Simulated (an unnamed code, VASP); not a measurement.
# Ca: VASP beside the unnamed code

```
CELL_PARAMETERS angstrom
5.00425 0.00000 0.00000
0.00000 5.00425 0.00000
0.00000 0.00000 5.00425
ATOMIC_POSITIONS crystal
Ca 0.50000 0.00000 0.00000
Ca 0.00000 0.50000 0.00000
Ca 0.00000 0.00000 0.50000
```

Alike in both runs: task relaxation of cell and atoms; functional PBE; k mesh 4 × 4 × 4; occupations gaussian, width 0.1 eV; no spin polarisation.

|  | VASP | unnamed code |
| --- | --- | --- |
| version | VASP 6.6.1 | unnamed code |
| potentials or method | VASP PAW PBE potentials, release 64 (Ca_sv) | scalar-relativistic, plane waves, PAW |
| plane-wave cutoff (eV) | 600 | 420 |
| valence electrons in the cell | 30 | 30 |

```csv
,VASP,unnamed code,unnamed code less VASP
"gap on the k mesh at the Fermi level, each at its own relaxed structure (eV)",none,none,-
relaxed volume (Å³/atom),51.09,50.06,-1.031
relaxed cell length with the largest relative difference (Å),5.352,5.316,-0.0363
energy change over the relaxation (meV/atom),-79,-78,+1.4
```

A gap of «none» marks a metal or a gap that the smearing closes.

Caveats: the volume moved by over 15 %.

Run times:

- unnamed code: 6.8 s of wall time on 1 thread of an Arm Neoverse V1, started by `dft run input.yaml --threads 1 --pin off --max-ram 2048MiB --backend cpu --events-out ev --progress --plain --runs-dir out`.

Each run was timed once on a shared host, so it is rough. The unnamed code's time covers its whole relaxation, of 4 steps. The unnamed code was a development build.
